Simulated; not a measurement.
# BAs: a trial structure relaxed

Where does this trial cell of BAs go when cell and atoms are let free?

Method: DFT PBE, scalar-relativistic, plane waves, PAW.

**1. Starting point**

The structure is hexagonal, space group P-6m2 (No. 187). Conventional cell: a = 8.398 Å, b = 8.398 Å, c = 3.359 Å, α = 90.00°, β = 90.00°, γ = 120.00°. Around B (site symmetry mm2) lie 3 As at 1.94 Å. B (site symmetry -6m2) is surrounded by 3 As at 1.94 Å. Around As (site symmetry mm2) lie 3 B at 1.94 Å. As (site symmetry -6m2) is surrounded by 3 B at 1.94 Å.

Coordinates:

```
B As
1.0
     8.39781    0.00000    0.00000
    -4.19891    7.27272    0.00000
     0.00000    0.00000    3.35913
B As
4 4
Direct
  0.53333 0.06667 0.00000
  0.93333 0.46667 0.00000
  0.53333 0.46667 0.00000
  0.33333 0.66667 0.50000
  0.46667 0.93333 0.50000
  0.06667 0.53333 0.50000
  0.46667 0.53333 0.50000
  0.66667 0.33333 0.00000
```

The cell is invented: 3-connected net, two elements alternating (P-6m2, No. 187). The dimensions are guesses.

**2. A first look at the guess**

The input, input.yaml:

```yaml
crystal:
  lattice:
    - [8.39781315, 0.0, 0.0]
    - [-4.19890658, 7.27271953, 0.0]
    - [0.0, 0.0, 3.35912584]
  atoms:
    - { symbol: B, position: [0.53333332, 0.06666664, 0.0] }
    - { symbol: B, position: [0.93333336, 0.46666668, 0.0] }
    - { symbol: B, position: [0.53333332, 0.46666668, 0.0] }
    - { symbol: B, position: [0.33333333, 0.66666667, 0.5] }
    - { symbol: As, position: [0.46666668, 0.93333336, 0.5] }
    - { symbol: As, position: [0.06666664, 0.53333332, 0.5] }
    - { symbol: As, position: [0.46666668, 0.53333332, 0.5] }
    - { symbol: As, position: [0.66666667, 0.33333333, 0.0] }
basis:
  ecutwfc: 420
kpoints:
  mp_grid: { grid: [3, 3, 6] }
hamiltonian:
  xc: pbe
scf:
  occupations: { method: gaussian, width: 0.1 }
  lower_state_search: "off"
output:
  forces: true
  stress: true
  eigenvalues: true
```

Started as:

```
dft run input.yaml --threads 1 --pin off --max-ram 2560MiB --backend cpu --events-out ev --progress --plain --runs-dir out
```

Output, shortened:

```text
Warning: RAYON_NUM_THREADS=1 ignored (pool sized by the plan → 1); use --threads N
[...]
Pseudopotentials: kind: paw
Pseudopotential: B, paw, valence charge 3, recommended cutoff 420 eV (normal), B.paw
Pseudopotential: As, paw, valence charge 15, recommended cutoff 420 eV (normal), As.paw
Functional definition: PBE
[...]
Crystal: 8 atoms, lattice volume = 205.158 Å³
Basis set: ecut = 420 eV, 3965 PW (Γ), exchange–correlation on 120×120×48 points (8 copies of the dense FFT grid, shifted against one another)
Bands: 44, of which v1, the nominal top of the filled ones, is band 36 counted from 1 (35 counted from 0)
Symmetry: 12 space group operations
Space group: P-6m2 (ITA 187), of the structure as read, at distance tolerance 5.9e-5 Å
k-points: 12 of 54 (time reversal used)
[...]
SCF iter   1: F=—  HF=-20043.275754 eV  |F-HF|=—  |Δ(HF+E_count)|=         —  Δρ=7.31e-3  dr2=4.08e-1  ethr=1.77e-3  ⟨swp⟩=6.8  Hψ=2122  notcnv=0
[...]
SCF iter   9: F=-20043.222208 eV  HF=-20043.222208 eV  |F-HF|=4.47e-8  |Δ(HF+E_count)|=   2.85e-7  Δρ=4.34e-6  dr2=5.00e-8  ethr=1.39e-10  ⟨swp⟩=8.2  Hψ=2310  notcnv=0
[...]
SCF converged after 9 iterations
Free energy (F): -20043.222208 eV
[...]
E sigma→0 (E₀):  -20043.208957 eV
Entropy (-TS):   -0.026501 eV (-3.313 meV/atom)
Fermi energy:    3.592130 eV
[...]
--- Forces (eV/Å), atoms counted from 1 ---
  atom   1  B      0.00000000    -0.48980970     0.00000000
  atom   2  B      0.42418765     0.24490485     0.00000000
  atom   3  B     -0.42418765     0.24490485     0.00000000
  atom   4  B     -0.00000000     0.00000000     0.00000000
  atom   5  As    -0.00000000     0.38694620     0.00000000
  atom   6  As    -0.33510524    -0.19347310     0.00000000
  atom   7  As     0.33510524    -0.19347310     0.00000000
  atom   8  As    -0.00000000     0.00000000     0.00000000
[...]
--- Stress (GPa, compression-positive) ---
        5.725690      -0.000000       0.000000
       -0.000000       5.725690       0.000000
        0.000000       0.000000      -1.909826
  P = ⅓ Tr σ = 3.1805 GPa (31.805 kbar)
--- Band table (eV; the first three rows and the last of 12) ---
[...]
```

Wall time 18 s (1 thread of Intel Xeon at 2.50GHz (Skylake/Cascade Lake), shared host); peak memory 0.43 GiB.

Read-out: pressure 3.2 GPa, largest force 0.49 eV/Å, gap on this mesh none (metal). A cheap, loose relaxation comes first.

**3. Coarse relaxation**

input.yaml: that of step 2 with these lines changed.

```diff
@@ -27 +27,6 @@
   eigenvalues: true
+relax:
+  adjacent_minimum: "off"
+  f_tol: 0.04
+  max_steps: 70
+  cell: { stress_tol: 0.4 }
```

Started as:

```
dft run input.yaml --threads 1 --pin off --max-ram 2560MiB --backend cpu --events-out ev --progress --plain --runs-dir out
```

Output:

```text
Warning: RAYON_NUM_THREADS=1 ignored (pool sized by the plan → 1); use --threads N
Engine: dft, x86_64-unknown-linux-gnu
Pseudopotentials: kind: paw
Pseudopotential: B, paw, valence charge 3, recommended cutoff 420 eV (normal), B.paw
Pseudopotential: As, paw, valence charge 15, recommended cutoff 420 eV (normal), As.paw
Functional definition: PBE
  parameter kappa = 0.804
  parameter beta = 0.06672455060314922
  exchange = pbe_x(kappa = kappa, mu = beta*pi^2/3)
  correlation = pbe_c(beta = beta)
Crystal: 8 atoms, lattice volume = 205.158 Å³
Basis set: ecut = 420 eV, 3965 PW (Γ), exchange–correlation on 120×120×48 points (8 copies of the dense FFT grid, shifted against one another)
Bands: 44, of which v1, the nominal top of the filled ones, is band 36 counted from 1 (35 counted from 0)
Symmetry: 12 space group operations
Space group: P-6m2 (ITA 187), of the structure as read, at distance tolerance 5.9e-5 Å
k-points: 12 of 54 (time reversal used)
Non-local potential: B, projectors of the file, l = 0: 2, l = 1: 2, l = 2: 1
Non-local potential: As, projectors of the file, l = 0: 2, l = 1: 2, l = 2: 3, l = 3: 1
PAW form: soft (Blöchl's): semilocal exchange-correlation on the pseudo side does not see the compensation charge
PAW one-centre angular grid: B, 110 points (default); XC on 64 Gauss nodes
PAW one-centre angular grid: As, 590 points (default); XC on 64 Gauss nodes
Initial density: superposition of atomic densities (neutral atoms: chi_scale 0, normalization atom), corrected by the library's trained network
Initial wavefunctions: pseudopotential atomic-orbital guess
Functional: x = pbe(κ = 0.804, μ = 0.2195149727645171), c = pbe(β = 0.06672455060314922)
SCF iter   1: F=—  HF=-20043.275755 eV  |F-HF|=—  |Δ(HF+E_count)|=         —  Δρ=7.31e-3  dr2=4.08e-1  ethr=1.77e-3  ⟨swp⟩=6.8  Hψ=2122  notcnv=0
preconditioner: auto → LDOS  [insulator: Δε(μ)=0.104 eV  Ē_g=9.378 eV  σ=0.100 eV  W_gap=0.51  n_scr=44 (ndim 8)  ℏωp=14.7 eV  f_vac=0.332  D(μ)=3.46/eV (n_scr^D=18)  ε∞_Penn≈3.4  β→1.0]
SCF iter   2: F=—  HF=-20043.229438 eV  |F-HF|=—  |Δ(HF+E_count)|=   4.63e-2  Δρ=3.54e-3  dr2=7.56e-2  ethr=5.66e-4  ⟨swp⟩=2.6  Hψ=707  notcnv=0  defer=28
SCF iter   3: F=—  HF=-20043.225462 eV  |F-HF|=—  |Δ(HF+E_count)|=   3.98e-3  Δρ=1.90e-3  dr2=2.69e-2  ethr=1.05e-4  ⟨swp⟩=2.4  Hψ=801  notcnv=0  defer=28
SCF iter   4: F=—  HF=-20043.222715 eV  |F-HF|=—  |Δ(HF+E_count)|=   2.75e-3  Δρ=5.93e-4  dr2=2.20e-3  ethr=3.73e-5  ⟨swp⟩=2.0  Hψ=925  notcnv=0  defer=28
SCF iter   5: F=—  HF=-20043.222261 eV  |F-HF|=—  |Δ(HF+E_count)|=   4.54e-4  Δρ=2.16e-4  dr2=1.91e-4  ethr=3.06e-6  ⟨swp⟩=2.0  Hψ=931  notcnv=0  defer=28
SCF iter   6: F=—  HF=-20043.222247 eV  |F-HF|=—  |Δ(HF+E_count)|=   1.45e-5  Δρ=1.10e-4  dr2=1.16e-4  ethr=2.65e-7  ⟨swp⟩=2.0  Hψ=931  notcnv=0  defer=28
SCF iter   7: F=—  HF=-20043.222239 eV  |F-HF|=—  |Δ(HF+E_count)|=   7.47e-6  Δρ=5.02e-5  dr2=9.63e-6  ethr=1.61e-7  ⟨swp⟩=2.2  Hψ=650  notcnv=0  defer=28
SCF iter   8: F=—  HF=-20043.222208 eV  |F-HF|=—  |Δ(HF+E_count)|=   3.14e-5  Δρ=1.91e-5  dr2=1.24e-6  ethr=1.34e-8  ⟨swp⟩=2.1  Hψ=925  notcnv=0  defer=27
SCF iter   9: F=-20043.222208 eV  HF=-20043.222208 eV  |F-HF|=4.48e-8  |Δ(HF+E_count)|=   2.84e-7  Δρ=4.34e-6  dr2=4.99e-8  ethr=1.39e-10  ⟨swp⟩=9.8  Hψ=2418  notcnv=0
SCF 1 converged in 9 iterations: F = -20043.222208 eV  dr2 = 4.99e-8
relax step   1: F+E_penalty+E_count = -20043.22220812 eV  Δ(F+E_penalty+E_count) = +0.000e0 eV  max|allowed force component| = 4.898e-1 eV/Å  Δτ_max = 0.0000 Å  P = +3.181 GPa  Ω = 205.158 Å³  (9 SCF iters, dr2 threshold 1.00e-7 eV, accepted)
Crystal: 8 atoms, lattice volume = 212.263 Å³
Basis set: ecut = 420 eV, 4169 PW (Γ), exchange–correlation on 120×120×48 points (8 copies of the dense FFT grid, shifted against one another)
Initial density: handed on by an earlier stage of this run
Initial wavefunctions: those handed on with the density
iter 1 solved again at ethr=1.17e-4 eV; its pass at ethr=3.10e-3 eV (dr2=8.44e-2 eV) is discarded
SCF iter   1: F=—  HF=-20043.490857 eV  |F-HF|=—  |Δ(HF+E_count)|=         —  Δρ=5.21e-3  dr2=8.63e-2  ethr=1.17e-4  ⟨swp⟩=1.9  Hψ=2955  notcnv=0
preconditioner: auto → LDOS  [metal: Δε(μ)=0.047 eV  Ē_g=9.230 eV  σ=0.100 eV  W_gap=0.25  n_scr=44 (ndim 8)  ℏωp=14.4 eV  f_vac=0.348  D(μ)=3.04/eV (n_scr^D=12)  β→1.0]
SCF iter   2: F=—  HF=-20043.471060 eV  |F-HF|=—  |Δ(HF+E_count)|=   1.98e-2  Δρ=2.42e-3  dr2=2.90e-2  ethr=1.17e-4  ⟨swp⟩=3.0  Hψ=845  notcnv=0
SCF iter   3: F=—  HF=-20043.465773 eV  |F-HF|=—  |Δ(HF+E_count)|=   5.29e-3  Δρ=7.26e-4  dr2=3.54e-3  ethr=4.02e-5  ⟨swp⟩=2.0  Hψ=725  notcnv=0
SCF iter   4: F=—  HF=-20043.465498 eV  |F-HF|=—  |Δ(HF+E_count)|=   2.75e-4  Δρ=3.26e-4  dr2=9.04e-4  ethr=4.91e-6  ⟨swp⟩=2.5  Hψ=946  notcnv=0
SCF iter   5: F=—  HF=-20043.465345 eV  |F-HF|=—  |Δ(HF+E_count)|=   1.53e-4  Δρ=1.43e-4  dr2=1.61e-4  ethr=1.25e-6  ⟨swp⟩=2.0  Hψ=932  notcnv=0
SCF iter   6: F=—  HF=-20043.465243 eV  |F-HF|=—  |Δ(HF+E_count)|=   1.02e-4  Δρ=6.04e-5  dr2=1.41e-5  ethr=2.23e-7  ⟨swp⟩=2.0  Hψ=893  notcnv=0
SCF iter   7: F=—  HF=-20043.465243 eV  |F-HF|=—  |Δ(HF+E_count)|=   2.19e-7  Δρ=2.38e-5  dr2=2.73e-6  ethr=1.95e-8  ⟨swp⟩=2.3  Hψ=762  notcnv=0
SCF iter   8: F=-20043.465243 eV  HF=-20043.465243 eV  |F-HF|=6.51e-8  |Δ(HF+E_count)|=   1.85e-8  Δρ=8.96e-6  dr2=2.38e-7  ethr=1.11e-9  ⟨swp⟩=8.6  Hψ=2419  notcnv=0
SCF 2 converged in 8 iterations: F = -20043.465243 eV  dr2 = 2.38e-7
relax step   2: F+E_penalty+E_count = -20043.46524272 eV  Δ(F+E_penalty+E_count) = -2.430e-1 eV  max|allowed force component| = 5.626e-1 eV/Å  Δτ_max = 0.0252 Å  P = +1.158 GPa  Ω = 212.263 Å³  energy of the carried Pulay correction = -2.381e-3 eV  (8 SCF iters, dr2 threshold 8.00e-7 eV, accepted)
Crystal: 8 atoms, lattice volume = 215.702 Å³
Basis set: ecut = 420 eV, 4241 PW (Γ), exchange–correlation on 120×120×48 points (8 copies of the dense FFT grid, shifted against one another)
iter 1 solved again at ethr=1.84e-5 eV; its pass at ethr=3.10e-3 eV (dr2=1.33e-2 eV) is discarded
SCF iter   1: F=—  HF=-20043.503575 eV  |F-HF|=—  |Δ(HF+E_count)|=         —  Δρ=2.01e-3  dr2=1.36e-2  ethr=1.84e-5  ⟨swp⟩=1.9  Hψ=2451  notcnv=0
preconditioner: auto → LDOS  [metal: Δε(μ)=0.082 eV  Ē_g=9.166 eV  σ=0.100 eV  W_gap=0.42  n_scr=44 (ndim 8)  ℏωp=14.3 eV  f_vac=0.348  D(μ)=3.67/eV (n_scr^D=18)  β→1.0]
SCF iter   2: F=—  HF=-20043.500071 eV  |F-HF|=—  |Δ(HF+E_count)|=   3.50e-3  Δρ=9.50e-4  dr2=4.64e-3  ethr=1.84e-5  ⟨swp⟩=2.0  Hψ=738  notcnv=0
SCF iter   3: F=—  HF=-20043.499605 eV  |F-HF|=—  |Δ(HF+E_count)|=   4.66e-4  Δρ=3.07e-4  dr2=4.52e-4  ethr=6.44e-6  ⟨swp⟩=2.0  Hψ=688  notcnv=0
SCF iter   4: F=—  HF=-20043.499555 eV  |F-HF|=—  |Δ(HF+E_count)|=   5.00e-5  Δρ=1.41e-4  dr2=1.83e-4  ethr=6.28e-7  ⟨swp⟩=3.0  Hψ=993  notcnv=0
SCF iter   5: F=—  HF=-20043.499533 eV  |F-HF|=—  |Δ(HF+E_count)|=   2.20e-5  Δρ=4.30e-5  dr2=1.36e-5  ethr=2.54e-7  ⟨swp⟩=2.0  Hψ=891  notcnv=0
SCF iter   6: F=—  HF=-20043.499531 eV  |F-HF|=—  |Δ(HF+E_count)|=   2.71e-6  Δρ=1.86e-5  dr2=1.77e-6  ethr=1.89e-8  ⟨swp⟩=2.1  Hψ=893  notcnv=0
SCF iter   7: F=-20043.499531 eV  HF=-20043.499531 eV  |F-HF|=1.01e-7  |Δ(HF+E_count)|=   9.90e-8  Δρ=8.37e-6  dr2=3.04e-7  ethr=1.11e-9  ⟨swp⟩=7.2  Hψ=2281  notcnv=0
SCF 3 converged in 7 iterations: F = -20043.499531 eV  dr2 = 3.04e-7
relax step   3: F+E_penalty+E_count = -20043.49953076 eV  Δ(F+E_penalty+E_count) = -3.429e-2 eV  max|allowed force component| = 1.877e-1 eV/Å  Δτ_max = 0.0139 Å  P = +0.157 GPa  Ω = 215.702 Å³  energy of the carried Pulay correction = -3.504e-3 eV  (7 SCF iters, dr2 threshold 8.00e-7 eV, accepted)
Crystal: 8 atoms, lattice volume = 216.566 Å³
iter 1 solved again at ethr=1.62e-6 eV; its pass at ethr=3.10e-3 eV (dr2=1.17e-3 eV) is discarded
SCF iter   1: F=—  HF=-20043.502819 eV  |F-HF|=—  |Δ(HF+E_count)|=         —  Δρ=6.44e-4  dr2=1.29e-3  ethr=1.62e-6  ⟨swp⟩=2.1  Hψ=2416  notcnv=0
preconditioner: auto → LDOS  [metal: Δε(μ)=0.054 eV  Ē_g=9.158 eV  σ=0.100 eV  W_gap=0.29  n_scr=44 (ndim 8)  ℏωp=14.3 eV  f_vac=0.348  D(μ)=3.42/eV (n_scr^D=18)  β→1.0]
SCF iter   2: F=—  HF=-20043.502475 eV  |F-HF|=—  |Δ(HF+E_count)|=   3.44e-4  Δρ=2.47e-4  dr2=1.58e-4  ethr=1.62e-6  ⟨swp⟩=2.0  Hψ=723  notcnv=0
SCF iter   3: F=—  HF=-20043.502401 eV  |F-HF|=—  |Δ(HF+E_count)|=   7.39e-5  Δρ=5.92e-5  dr2=1.43e-5  ethr=2.20e-7  ⟨swp⟩=2.0  Hψ=960  notcnv=0
SCF iter   4: F=—  HF=-20043.502400 eV  |F-HF|=—  |Δ(HF+E_count)|=   5.58e-7  Δρ=2.85e-5  dr2=2.69e-6  ethr=1.98e-8  ⟨swp⟩=2.0  Hψ=957  notcnv=0
SCF iter   5: F=—  HF=-20043.502401 eV  |F-HF|=—  |Δ(HF+E_count)|=   3.95e-7  Δρ=1.25e-5  dr2=9.88e-7  ethr=1.11e-9  ⟨swp⟩=7.3  Hψ=2328  notcnv=0
SCF iter   6: F=-20043.502401 eV  HF=-20043.502401 eV  |F-HF|=7.89e-8  |Δ(HF+E_count)|=   1.85e-8  Δρ=4.15e-6  dr2=9.89e-8  ethr=1.11e-9  ⟨swp⟩=5.6  Hψ=2136  notcnv=0
SCF 4 converged in 6 iterations: F = -20043.502401 eV  dr2 = 9.89e-8
relax step   4: F+E_penalty+E_count = -20043.50240078 eV  Δ(F+E_penalty+E_count) = -2.870e-3 eV  max|allowed force component| = 4.617e-3 eV/Å  Δτ_max = 0.0069 Å  P = -0.027 GPa  Ω = 216.566 Å³  energy of the carried Pulay correction = -3.784e-3 eV  (6 SCF iters, dr2 threshold 8.00e-7 eV, accepted)
Initial wavefunctions: pseudopotential atomic-orbital guess (no wavefunctions were taken with the density)
iter 1 solved again at ethr=6.93e-8 eV; its pass at ethr=3.10e-3 eV (dr2=4.99e-5 eV) is discarded
SCF iter   1: F=—  HF=-20043.507897 eV  |F-HF|=—  |Δ(HF+E_count)|=         —  Δρ=1.06e-4  dr2=2.80e-6  ethr=6.93e-8  ⟨swp⟩=3.8  Hψ=3644  notcnv=0
preconditioner: auto → LDOS  [metal: Δε(μ)=0.058 eV  Ē_g=9.158 eV  σ=0.100 eV  W_gap=0.31  n_scr=44 (ndim 8)  ℏωp=14.3 eV  f_vac=0.347  D(μ)=3.41/eV (n_scr^D=18)  β→1.0]
SCF iter   2: F=—  HF=-20043.508074 eV  |F-HF|=—  |Δ(HF+E_count)|=   1.77e-4  Δρ=1.54e-5  dr2=9.15e-7  ethr=3.88e-9  ⟨swp⟩=2.7  Hψ=1004  notcnv=0
SCF iter   3: F=—  HF=-20043.508073 eV  |F-HF|=—  |Δ(HF+E_count)|=   8.04e-7  Δρ=7.27e-6  dr2=1.10e-7  ethr=1.27e-9  ⟨swp⟩=2.0  Hψ=960  notcnv=0
SCF iter   4: F=—  HF=-20043.508074 eV  |F-HF|=—  |Δ(HF+E_count)|=   1.02e-7  Δρ=1.77e-6  dr2=1.03e-8  ethr=1.52e-10  ⟨swp⟩=2.0  Hψ=960  notcnv=0
SCF iter   5: F=-20043.508074 eV  HF=-20043.508074 eV  |F-HF|=1.32e-9  |Δ(HF+E_count)|=   9.20e-9  Δρ=5.27e-7  dr2=1.60e-9  ethr=7.11e-12  ⟨swp⟩=7.1  Hψ=2011  notcnv=0
SCF 5 converged in 5 iterations: F = -20043.508074 eV  dr2 = 1.60e-9
relax step   5: F+E_penalty+E_count = -20043.50807359 eV  Δ(F+E_penalty+E_count) = -5.673e-3 eV  max|allowed force component| = 4.628e-3 eV/Å  Δτ_max = 0.0000 Å  P = +0.003 GPa  Ω = 216.566 Å³  stress off target by 1.04e-2 GPa  SCF on the basis re-selected at this cell (its energy is not comparable with the rows above)  (5 SCF iters)
basis re-selected at this cell: Δ(F+E_penalty+E_count) = -5.673e-3 eV, ΔP = +0.030 GPa vs the last step (what re-selecting the basis moved, of the pressure what is left beyond the Pulay correction that the steps carried, after the strain that the cell walked since its last selection, with what the two solves' SCF thresholds leave and, on support functions, any second-order correction that the steps lacked; it is no measure of the basis error at this ecutwfc). This SCF's stress stands 1.04e-2 GPa from its target on what of the cell is left free (relax.cell.stress_tol is 4.00e-1 GPa) and its largest allowed force component is 4.63e-3 eV/Å (relax.f_tol is 4.00e-2 eV/Å): within both
SCF converged after 5 iterations
Free energy (F): -20043.508074 eV
Harris-Foulkes:  -20043.508074 eV  (|F-HF|=1.32e-9)
Internal energy: -20043.491039 eV  (E = F + TS)
E sigma→0 (E₀):  -20043.499556 eV
Entropy (-TS):   -0.017035 eV (-2.129 meV/atom)
Fermi energy:    3.206202 eV
--- Per-component energies (eV) ---
  E_band       = -1393.525415
  E_kinetic    = 594.575270
  E_local      = -12860.301132  (includes V_loc(G=0)·N_el)
  E_nonlocal   = -2629.750540
  E_hartree    = 6526.308189
  E_xc         = -438.021578
  E_vxc        = -459.952999  (∫ρ·V_xc dr)
  E_paw        = -7660.214519  (= ΣΔE_a)
  E_vpaw       = 909.286254  (= ΣTr[D̂ρ^β])
  E_aug_tail   = 0.000020  (compensation charges beyond the density's cutoff)
  E_ewald      = -3576.086748
  E_smearing   = -0.017035  (= −TS)
  E_closure    = -0.000000  (closes the sum)
  Σ components = -20043.508074   (vs F -20043.508074, Δ=0.00e0)
--- Forces (eV/Å), atoms counted from 1 ---
  atom   1  B     -0.00000000     0.00462780     0.00000000
  atom   2  B     -0.00400780    -0.00231390     0.00000000
  atom   3  B      0.00400780    -0.00231390     0.00000000
  atom   4  B      0.00000000    -0.00000000     0.00000000
  atom   5  As     0.00000000    -0.00200880     0.00000000
  atom   6  As     0.00173967     0.00100440     0.00000000
  atom   7  As    -0.00173967     0.00100440     0.00000000
  atom   8  As    -0.00000000     0.00000000     0.00000000
  max |Σ_I F_I| component: 5.21e-17 eV/Å
--- Stress (GPa, compression-positive) ---
       -0.000713      -0.000000       0.000000
       -0.000000      -0.000713       0.000000
        0.000000       0.000000       0.010394
  P = ⅓ Tr σ = 0.0030 GPa (0.030 kbar)
--- Band table (eV; the first three rows and the last of 12) ---
  k-point 0: bands = ["-32.8304", "-32.7980", "-32.7980", "-32.7844", "-32.7844", "-32.4283", "-32.4276", "-32.4276", "-32.3898", "-32.3898", "-32.3894", "-32.3880", "-32.3880", "-32.3835", "-32.3797", "-32.3763", "-32.3753", "-32.3753", "-32.3748", "-32.3748", "-10.7789", "-9.6149", "-9.6149", "-9.0573", "-4.1665", "-3.6629", "-3.6629", "-0.0608", "-0.0608", "0.2658", "0.2658", "0.3071", "0.8586", "0.8586", "0.9516", "4.4927", "5.4323", "5.7946", "5.7946", "6.2240", "6.5363", "6.6909", "7.1712", "7.1712"]
  k-point 1: bands = ["-32.8275", "-32.7988", "-32.7988", "-32.7843", "-32.7843", "-32.4264", "-32.4257", "-32.4257", "-32.3909", "-32.3909", "-32.3905", "-32.3878", "-32.3878", "-32.3834", "-32.3779", "-32.3760", "-32.3757", "-32.3757", "-32.3724", "-32.3724", "-10.4962", "-9.3205", "-9.3205", "-8.8749", "-4.0347", "-3.5406", "-3.5406", "-1.2471", "-0.6269", "-0.6269", "0.0208", "0.0208", "0.5023", "0.5023", "1.3029", "2.8334", "5.0825", "5.6165", "5.6165", "5.7903", "6.6138", "7.7119", "8.6164", "8.6164"]
  k-point 2: bands = ["-32.8218", "-32.8004", "-32.8004", "-32.7841", "-32.7841", "-32.4233", "-32.4224", "-32.4224", "-32.3931", "-32.3931", "-32.3926", "-32.3875", "-32.3875", "-32.3831", "-32.3785", "-32.3768", "-32.3768", "-32.3709", "-32.3669", "-32.3669", "-9.7172", "-8.5438", "-8.5147", "-8.5147", "-4.0286", "-4.0286", "-3.8627", "-3.3699", "-1.8117", "-1.8117", "-0.3141", "-0.3141", "0.9326", "1.4395", "1.4395", "2.3310", "3.0514", "4.7200", "4.7200", "6.0007", "6.5411", "7.5391", "7.5391", "7.5901"]
  k-point 11: bands = ["-32.8189", "-32.8012", "-32.8012", "-32.7841", "-32.7841", "-32.4220", "-32.4211", "-32.4210", "-32.3941", "-32.3941", "-32.3937", "-32.3873", "-32.3873", "-32.3830", "-32.3790", "-32.3774", "-32.3774", "-32.3677", "-32.3638", "-32.3638", "-8.7775", "-8.7747", "-7.9061", "-7.8326", "-5.2086", "-5.0264", "-3.9438", "-3.4786", "-1.9262", "-1.5550", "-1.1781", "-1.0503", "1.0564", "2.4206", "2.5216", "2.9561", "3.2522", "3.5146", "3.6230", "4.0522", "6.1955", "6.2592", "8.0952", "9.1457"]
--- Relaxed structure (4 steps of the walk, 4 accepted, 1 SCFs on fresh bases) ---
  F+E_penalty+E_count = -20043.50807359 eV   max|allowed force component| = 4.628e-3 eV/Å   (the final SCF, on the basis selected at the relaxed cell)
  cell:  # Å, volume = 216.5665 Å³
    - [8.71606439328469, 2.9961504826290384e-9, 0.0]
    - [-4.358032199237088, 7.5483331841074675, 0.0]
    - [0.0, 0.0, 3.2916957558910966]
  atoms:
    - { symbol: B, position: [0.5333654805121786, 0.06673096102435709, 0.0] }
    - { symbol: B, position: [0.9332690389756431, 0.4666345194878214, 0.0] }
    - { symbol: B, position: [0.5333654805121786, 0.46663451948782136, 0.0] }
    - { symbol: B, position: [0.33333333333333337, 0.6666666666666666, 0.5] }
    - { symbol: As, position: [0.46553339728788173, 0.9310667945757632, 0.5] }
    - { symbol: As, position: [0.06893320542423656, 0.5344666027121182, 0.5] }
    - { symbol: As, position: [0.46553339728788173, 0.5344666027121182, 0.5] }
    - { symbol: As, position: [0.6666666666666666, 0.3333333333333333, 0.0] }
```

It took 1.7 min on 1 thread of Intel Xeon at 2.50GHz (Skylake/Cascade Lake), shared host; peak memory 0.47 GiB.

Relaxation path:

| step | energy from step 1 (eV/cell) | largest force component (eV/Å) | pressure (GPa) | volume (Å³) |
| --- | --- | --- | --- | --- |
| 1 | 0.0000 | 0.4898 | 3.18 | 205.16 |
| 2 | -0.2430 | 0.5626 | 1.16 | 212.26 |
| 3 | -0.2773 | 0.1877 | 0.16 | 215.70 |
| 4 | -0.2802 | 0.0046 | -0.03 | 216.57 |
| 5 | -0.2859 | 0.0046 | 0.00 | 216.57 |

Step 1 is the start. Step 5 repeats the geometry before it on a plane-wave basis chosen anew for that cell, so its energy need not be comparable with the rows above.

|  | before | after | change |
| --- | --- | --- | --- |
| a (Å) | 8.398 | 8.716 | +3.8 % |
| b (Å) | 8.398 | 8.716 | +3.8 % |
| c (Å) | 3.359 | 3.292 | -2.0 % |
| volume (Å³/atom) | 25.64 | 27.07 | +5.6 % |
| shortest distance (Å) | 1.939 | 1.938 | -0.1 % |
| space group (0.01 Å) | P-6m2 | P-6m2 | same |

The run keeps the 12 symmetry operations of the start, so it could not have lowered the symmetry.

(Continued in part 2 of 2.)
